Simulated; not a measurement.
Computed with DFT PBE, scalar-relativistic, plane waves, PAW. Several structures of Cd3TeO2 were relaxed, and the powder pattern of one of them was computed from 10° to 70° in 2θ (λ = 1.5406 Å; lines under 1 % are left out).

Cu Kα1 powder pattern (kinematic, no thermal factors).
| 2θ (°) | relative intensity |
| --- | --- |
| 16.52 | 100 |
| 18.36 | 24 |
| 26.74 | 1 |
| 31.60 | 17 |
| 32.63 | 33 |
| 33.41 | 57 |
| 34.62 | 18 |
| 37.22 | 15 |
| 39.92 | 45 |
| 41.86 | 19 |
| 44.27 | 6 |
| 46.59 | 5 |
| 51.08 | 9 |
| 52.48 | 10 |
| 54.53 | 4 |
| 55.09 | 17 |
| 57.93 | 7 |
| 58.58 | 6 |
| 60.30 | 12 |
| 61.75 | 5 |
| 64.22 | 6 |
| 64.91 | 2 |
| 65.98 | 8 |
| 66.72 | 5 |
| 68.37 | 14 |

Question: Which structure gives it?
A. Space group P6/mmm (No. 191), hexagonal, a = 6.366 Å, c = 3.142 Å. Cd has 4 O at 2.42 Å, 6 Cd at 3.14–3.18 Å and 4 Te at 3.55 Å; Te is surrounded by 2 Te at 3.14 Å and 12 Cd at 3.55 Å; O has 6 Cd at 2.42 Å.
B. Space group Pn-3m (No. 224), cubic, a = 6.130 Å. Cd is surrounded by 4 O at 2.65 Å, 2 Te at 3.06 Å and 4 Cd at 3.06 Å; around Te lie 4 O at 2.65 Å and 6 Cd at 3.06 Å; O has 2 Te at 2.65 Å and 6 Cd at 2.65 Å.
C. Space group Cmmm (No. 65), orthorhombic, a = 3.822 Å, b = 14.420 Å, c = 4.565 Å. Cd on a site of symmetry mmm is surrounded by 4 O at 2.35 Å, 4 Te at 2.98 Å and 4 Cd at 3.41 Å; around Te lie 4 O at 2.66 Å, 4 Cd at 2.98 Å and 4 Cd at 3.17 Å; O has 2 Cd at 2.35 Å, 2 Te at 2.66 Å, 1 O at 2.73 Å and 4 Cd at 3.20 Å; 1 more site not described.
D. Space group R-3m (No. 166), trigonal, a = 6.663 Å, c = 14.484 Å. Cd is surrounded by 2 O at 2.14 Å and 2 Te at 3.09 Å; around Te lie 6 Cd at 3.09 Å and 2 O at 3.35 Å; O has 3 Cd at 2.14 Å and 1 Te at 3.35 Å.

Answer: D. Its strongest line, at 2θ = 16.52°, has d = λ/(2 sin θ) = 5.360 Å and is the (1 0 1) reflection of the conventional R-3m cell with a = 6.663 Å, c = 14.484 Å. The others have their strongest lines at 32.5° (A); 29.1° (B); 35.9° (C).

The cells needn't be stable.
